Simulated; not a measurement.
This trial cell of Cu4Sn3 was written down by chemical analogy (Cmcm, No. 63). Its size is a guess.

```cif
data_structure
_symmetry_space_group_name_H-M 'Cmcm'
_symmetry_Int_Tables_number 63
_cell_length_a 12.9900
_cell_length_b 7.5000
_cell_length_c 5.2900
_cell_angle_alpha 90.000
_cell_angle_beta 90.000
_cell_angle_gamma 90.000
_cell_volume 515.38
loop_
_atom_site_label
_atom_site_type_symbol
_atom_site_symmetry_multiplicity
_atom_site_Wyckoff_symbol
_atom_site_fract_x
_atom_site_fract_y
_atom_site_fract_z
_atom_site_occupancy
Cu1 Cu 4 a 0.00000 0.00000 0.00000 1
Cu2 Cu 8 e 0.33333 0.00000 0.50000 1
Cu3 Cu 4 c 0.50000 0.83333 0.75000 1
Sn1 Sn 8 g 0.16667 0.16667 0.75000 1
Sn2 Sn 4 c 0.50000 0.16667 0.75000 1
```

Theory: DFT PBE, scalar-relativistic, plane waves, PAW. Cutoff 420 eV, Gaussian smearing, Γ-centred meshes. Cell and atoms relax first on a coarse mesh, the cell is then made exact in the group found at 0.06 to 0.08 Å, and last on a converged mesh; the steps can't lower the symmetry of their start. No spin polarisation.

A guess keeps its type if space group and coordination stay and the shape of the cell changes little (axis ratios within about 15 %, angles within 6°); the volume may change.

Task: Will the relaxed cell still be of the starting type?

Result: It keeps its type. The symmetry stays Cmcm (No. 63). The volume per atom shrinks by 1.9 %, from 18.4 to 18.0 Å³. The shortest distance goes from 2.50 Å (Cu–Sn) to 2.65 Å (Cu–Sn and Cu–Cu). Counting neighbours within 15 % of an atom's shortest distance, the start has Cu 10/11, Sn 7/9 and the end Cu 10/11, Sn 7/9.

Energies over the elements count from the elements' standard structures at the same level, with no fitted energy shifts. The references include grey tin.

Task: At what energy does it end?

Result: +0.02 eV/atom. The formation energy is too near zero to say whether this cell lies below the elements.

The last run used a 6×6×6 mesh for its 14-atom cell and Gaussian smearing of 0.10 eV. The k mesh leaves some 4 meV/atom of noise in the energy of each metallic cell. A later test with randomly moved atoms came back to the same energy, though modes that don't fit the test's cell weren't probed.

In counts of neighbours, a slash parts the counts of unlike sites.

Of two of the runs behind this (PBE cell relaxation; inputs of 14 atoms), the shorter needed 61 s of wall time and the longer 6.7 min, on one thread of Intel Xeon 6975P-C (Granite Rapids). Launch command: `dft run input.yaml --threads 1 --pin off --max-ram 2560MiB --backend cpu --events-out ev --progress --plain --runs-dir out`. The hosts were shared with other jobs. The program was a development build.
